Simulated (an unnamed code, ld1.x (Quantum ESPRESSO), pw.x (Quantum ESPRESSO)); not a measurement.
Equation-of-state test of one TM potential (molybdenum)

molybdenum, norm-conserving Troullier–Martins (Kleinman–Bylander form), made with ld1.x (Quantum ESPRESSO) 7.5 (PBE, scalar-relativistic). Core [Kr], reference 4d5 5s1 5p0. Waves: 5p (bound, empty): rc 4.20 bohr; 4d (bound): rc 1.30 bohr; 4f channel at 0.05 Ry: rc 4.15 bohr; 5s (bound): rc 2.25 bohr. Local part: the s channel. Core correction: Bessel-smoothed model core inside 1.20 bohr.

Atomic tests: cutoffs needed: 50 Ry and 70 Ry (the cutoffs (Ry, on a coarse ladder) from which the occupation-weighted sum of valence levels, in a spherical-Bessel basis at the reference potential, stays within 10 and 1 mRy of its value at 400 Ry); ghost test: no extra level below or beside the all-electron valence levels (p, d, f, s tested) (spherical-Bessel basis up to 400 Ry, 20 bohr box); configuration tests: 2 of 7 tests not solved or not reliable.

Crystal test: diamond Mo in pw.x 7.5, no spin, 8³ k-points, Fermi–Dirac smearing 0.01 Ry, cutoffs 85/340 Ry. The reference is all-electron LAPW (unnamed code) with the same functional, mesh and smearing; V0 and B0 come from Birch–Murnaghan fits to the pressures at five volumes. Errors are pseudo minus all-electron; Δ is the rms difference of the E(V) curves that follow from these fits, minima aligned, over ±6 % about the mean V0. Mesh and smearing are coarse, so the numbers serve the comparison and aren't converged zero-temperature values; the lattice is a test structure that the element need not adopt.

All-electron: a0 = 5.694 Å (V0 = 23.08 Å³/atom), B0 = 104.7 GPa.

**Question.** How far does the potential miss the all-electron equation of state?

**Answer.** mean pressure error (GPa): -4.00; a0 (Å): 5.609; a0 error (%): -1.49; B0 error (%): -11.0; Δ (meV/atom): 22.6. The largest radius (4.20 bohr) exceeds half the bond length (2.33 bohr), so the spheres overlap, which is one possible source of error among others. This is a poor potential for the solid. Atomic configuration tests: 2 of 7 tests not solved or not reliable.

| V (Å³/atom) | P all-electron (GPa) | P pseudo (GPa) |
| --- | --- | --- |
| 21.928 | 5.94 | 0.58 |
| 22.505 | 2.77 | -1.79 |
| 23.082 | -0.01 | -3.91 |
| 23.659 | -2.47 | -5.80 |
| 24.236 | -4.64 | -7.50 |

**Question.** At the middle volume, how do free energy and pressure move when the wave cutoff is lowered (ecutrho kept at four times it)?

**Answer.**

```json
{"cutoff (Ry)": "38", "shift of F (meV/atom)": "+538.8", "shift of P (GPa)": "-12.08"}
{"cutoff (Ry)": "51", "shift of F (meV/atom)": "+109.2", "shift of P (GPa)": "-2.71"}
{"cutoff (Ry)": "68", "shift of F (meV/atom)": "+14.6", "shift of P (GPa)": "-0.54"}
```

The run at the middle volume (29 k-points, 9 iterations) took about 30 s on one core of a shared host (Neoverse-V1, 32 threads, 247 GiB, load 21).
